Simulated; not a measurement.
The calculation used DFT PBE, scalar-relativistic, plane waves, PAW. Settings: cutoff 420 eV, Γ-centred meshes spaced at most about 0.3 Å⁻¹, and about 0.25 Å⁻¹ or finer for metals (2π included), Gaussian smearing. Spin is collinear in cells that carry moments; the others ran without spin or lost their moments.

Each guess is relaxed in cell and atoms at zero pressure, on a coarse mesh first where it starts far from rest and then on a converged one. The steps can't lower the symmetry of the start, but it can rise. Energies are static (0 K, no zero-point motion).

Two unrelaxed guesses for ScSbSe3:

A.

Space group P-6m2 (No. 187). a = 5.038 Å, b = 5.038 Å, c = 6.175 Å, α = 90.00°, β = 90.00°, γ = 120.00°
```json
{"atom": "Sc", "site": "1b", "symmetry": "-6m2", "x": "0.0000", "y": "0.0000", "z": "0.5000"}
{"atom": "Sb", "site": "1d", "symmetry": "-6m2", "x": "0.3333", "y": "0.6667", "z": "0.5000"}
{"atom": "Se", "site": "2i", "symmetry": "3m.", "x": "0.6667", "y": "0.3333", "z": "0.1839"}
{"atom": "Se", "site": "1a", "symmetry": "-6m2", "x": "0.0000", "y": "0.0000", "z": "0.0000"}
```

B.

Space group Pm-3m (No. 221). a = 5.140 Å, b = 5.140 Å, c = 5.140 Å, α = 90.00°, β = 90.00°, γ = 90.00°
| atom | site | symmetry | x | y | z |
| --- | --- | --- | --- | --- | --- |
| Sc | 1a | m-3m | 0.0000 | 0.0000 | 0.0000 |
| Sb | 1b | m-3m | 0.5000 | 0.5000 | 0.5000 |
| Se | 3c | 4/mm.m | 0.5000 | 0.5000 | 0.0000 |

**Question.** Where do they end, and which end is lower?

**Answer.** A ends lower, by 230 meV/atom. A: P-6m2 at 27.2 Å³/atom → P-6m2 at 25.2 Å³/atom; B: Pm-3m at 27.2 Å³/atom → Pm-3m (cubic perovskite type) at 29.1 Å³/atom. The shortest distance is 2.45 Å (Se–Se) in the end of A and 2.63 Å (Sb–Se) in the end of B. The end of A holds Se–Se pairs (shortest 2.45 Å); in the end of B the shortest Se–Se distance is 3.72 Å. End of A. Conventional cell: a = 5.216 Å, c = 5.341 Å. Sc is surrounded by 2 Se at 2.67 Å, 3 Sb at 3.01 Å and 6 Se at 3.25 Å; around Sb lie 3 Sc at 3.01 Å and 6 Se at 3.25 Å; around Se on a site of symmetry 3m lie 1 Se at 2.45 Å, 1 Se at 2.89 Å, 3 Sb at 3.25 Å and 3 Sc at 3.25 Å; 1 more site not described. End of B. Conventional cell: a = 5.257 Å. Sc has 12 Se at 3.72 Å; Sb has 6 Se at 2.63 Å; Se is surrounded by 2 Sb at 2.63 Å, 4 Sc at 3.72 Å and 8 Se at 3.72 Å.

Ends held by symmetry can be saddle points. Neither end is the lowest form computed: that has space group P4mm (No. 99) and lies 0.37 eV/atom below the better end. Spin–orbit coupling, which can matter for Sb, is left out. The magnetic state reached may not be the lowest. Some structure types and database cells were kept out of the candidates from the start, so a known form may be missing.
